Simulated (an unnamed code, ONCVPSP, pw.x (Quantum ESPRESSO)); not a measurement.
# Equation-of-state test of one ONCV potential (Rb)

ONCVPSP 4.0.1 input, shortened (lines: element, Z, core and valence counts, functional; n l f; lmax; l rc ep ncon nbas qcut; lloc lpopt rc5 dvloc0; l nproj debl; icmod fcfact rcfact), PBE, scalar-relativistic:

```
  Rb 37.00    8    1        4      upf
    1    0    2.00
    2    0    2.00
    2    1    6.00
    3    0    2.00
    3    1    6.00
    3    2   10.00
    4    0    2.00
    4    1    6.00
    5    1    1.00
    2
    0    3.05    0.38    4    8    2.20
    1    4.00    0.00    3    6    1.60
    2    3.05    0.11    3    7    3.30
    2    5    3.05    0.00
    0    2    1.40
    1    2    0.70
    2    0    1.70
    3    2.75    1.20
```

In the s channel the program set the typed energies aside and used 0.050, 1.450 Ha.

Atomic tests: cutoffs needed: 0.3 Ha and 0.7 Ha (the cutoffs (Ha) at which the residual kinetic energy of the hardest occupied pseudo-wave falls to 1 and 0.1 mHa per electron) The cutoffs count occupied waves only; projector 2 of the s channel, the hardest unoccupied one, needs 24 Ha at the loose tolerance.; ghost test: no bound ghost flagged but for a GHOST(-) flag that falls on a real empty level of the atom; GHOST(+) flagged for p at 23.5 eV, s at 28.9 eV; largest excitation error: +89 meV (all-electron minus pseudo) for 5s1 5p0, out of 4 test configurations.

Crystal test: bcc Rb in pw.x 7.5, no spin, 8³ k-points, Fermi–Dirac smearing 0.01 Ry, cutoffs 50/200 Ry. The reference is all-electron LAPW (unnamed code) with the same functional, mesh and smearing; V0 and B0 come from Birch–Murnaghan fits to the pressures at five volumes. Errors are pseudo minus all-electron; Δ is the rms difference of the E(V) curves that follow from these fits, minima aligned, over ±6 % about the mean V0. Mesh and smearing are coarse, so the numbers serve the comparison and aren't converged zero-temperature values; the lattice is a test structure that the element need not adopt.

```json
{"V (Å³/atom)": "87.211", "P all-electron (GPa)": "0.15", "P pseudo (GPa)": "-0.21"}
{"V (Å³/atom)": "89.506", "P all-electron (GPa)": "0.07", "P pseudo (GPa)": "-0.26"}
{"V (Å³/atom)": "91.801", "P all-electron (GPa)": "-0.00", "P pseudo (GPa)": "-0.31"}
{"V (Å³/atom)": "94.096", "P all-electron (GPa)": "-0.07", "P pseudo (GPa)": "-0.35"}
{"V (Å³/atom)": "96.391", "P all-electron (GPa)": "-0.12", "P pseudo (GPa)": "-0.39"}
```

All-electron: a0 = 5.681 Å (V0 = 91.67 Å³/atom), B0 = 2.7 GPa.

Pseudopotential: mean pressure error (GPa): -0.31. The pressure does not cross zero within the volumes sampled, so no fit is given. This is a poor potential for the solid. The generator flags a localised state at positive energy (p at 23 eV, s at 29 eV).

Q: At the middle volume, how do free energy and pressure move when the wave cutoff is lowered (ecutrho kept at four times it)?

A:

```
cutoff (Ry)  shift of F (meV/atom)  shift of P (GPa)
         22                   +2.6             +0.00
         30                   +1.8             -0.00
         40                   +0.2             +0.00
```

The run at the middle volume (29 k-points, 6 iterations) took about 16 s on one core of a shared host (Intel(R) Xeon(R) Platinum 8375C CPU @ 2.90GHz, 64 threads, 248 GiB, load 66).
